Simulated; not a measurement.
Cu Kα1 powder pattern (kinematic, no thermal factors).
| 2θ (°) | relative intensity |
| --- | --- |
| 18.32 | 6 |
| 34.20 | 15 |
| 37.13 | 20 |
| 39.07 | 100 |
| 51.37 | 20 |
| 61.24 | 18 |
| 68.23 | 16 |
| 72.05 | 2 |
| 73.84 | 13 |
| 75.08 | 12 |
| 79.11 | 3 |
| 83.95 | 4 |
| 89.08 | 2 |

The pattern is computed from a structure relaxed with the program, DFT PBE+D3(BJ), scalar-relativistic, plane waves, PAW. No spin polarisation. Its elements are C, Ti.

Task: Give the structure.

Result: Ti$_{2}$C.
Space group P-3m1 (No. 164). a = 3.025 Å, b = 3.025 Å, c = 4.838 Å, α = 90.00°, β = 90.00°, γ = 120.00°
```json
{"atom": "Ti", "site": "2d", "symmetry": "3m.", "x": "0.3333", "y": "0.6667", "z": "0.7593"}
{"atom": "C", "site": "1a", "symmetry": "-3m.", "x": "0.0000", "y": "0.0000", "z": "0.0000"}
```

A pattern alone doesn't exclude other cells with like lines; this is the one computed.

The cell was found from a structure generator's guess, not taken from experiment.

Wall-clock times with 3 atoms in the input, where recorded: PBE+D3(BJ) single point, 44 s; PBE+D3(BJ) cell relaxation, 45 s. They ran on one thread of Arm Neoverse V2. The times give a sense of scale, and aren't a controlled comparison. The hosts were shared with other jobs. The program was a development build.
